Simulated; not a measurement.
The calculation used DFT PBE, scalar-relativistic, plane waves, PAW. Settings: cutoff 420 eV, Γ-centred meshes spaced at most about 0.3 Å⁻¹, and about 0.25 Å⁻¹ or finer for metals (2π included), Gaussian smearing. No spin polarisation.

Each guess is relaxed in cell and atoms at zero pressure, on a coarse mesh first where it starts far from rest and then on a converged one. The steps can't lower the symmetry of the start, but it can rise. Energies are static (0 K, no zero-point motion).

Two unrelaxed guesses for Ga3BSb4:

Guess 1.

```xyz
8
Lattice="4.0054 0.0000 0.0000 -2.0027 3.4688 0.0000 0.0000 0.0000 13.2253" Properties=species:S:1:pos:R:3 pbc="T T T"
Ga    2.0027    1.1562    3.3108
Ga    2.0027    1.1562    9.9235
Ga    0.0000    2.3125    0.0045
B     0.0000    2.3125    6.6172
Sb    2.0027    1.1562    5.7809
Sb    2.0027    1.1562   12.3936
Sb    0.0000    2.3125    2.4746
Sb    0.0000    2.3125    9.0873
```

Guess 2.

```xyz
8
Lattice="5.6851 0.0000 0.0000 0.0000 5.6851 0.0000 0.0000 0.0000 5.6851" Properties=species:S:1:pos:R:3 pbc="T T T"
Ga    2.8426    0.0000    0.0000
Ga    0.0000    0.0000    2.8426
Ga    0.0000    2.8426    0.0000
B     2.8426    2.8426    2.8426
Sb    4.2639    1.4213    4.2639
Sb    4.2639    4.2639    1.4213
Sb    1.4213    1.4213    1.4213
Sb    1.4213    4.2639    4.2639
```

**Question.** Where do they end, and which end is lower?

**Answer.** Guess 2 ends lower, by 46 meV/atom. Guess 1: P3m1 at 23.0 Å³/atom → P3m1 at 26.9 Å³/atom; Guess 2: P-43m at 23.0 Å³/atom → P-43m at 26.7 Å³/atom. Counting Sb atoms around B and Ga (those within 1.25 times the shortest such distance or 1.15 times the sum of covalent radii), the end of guess 1 and the end of guess 2 both have Ga 4, B 4. End of guess 1. Conventional cell: a = 4.212 Å, c = 14.013 Å. Ga on its first site has 4 Sb at 2.62–2.69 Å; B has 1 Sb at 2.32 Å and 3 Sb at 2.53 Å; Sb on its first site has 3 B at 2.53 Å and 1 Ga at 2.69 Å; 5 more sites not described. End of guess 2. Conventional cell: a = 5.979 Å. Around Ga lie 4 Sb at 2.67 Å; B is surrounded by 4 Sb at 2.38 Å; Sb is surrounded by 1 B at 2.38 Å and 3 Ga at 2.67 Å.

Ends held by symmetry can be saddle points. Even the lowest of the cells shown lies +0.06 eV/atom against the elements. Spin–orbit coupling, which can matter for Sb, is left out. Some types were kept out of the candidates beforehand, so the set may lack a known form.
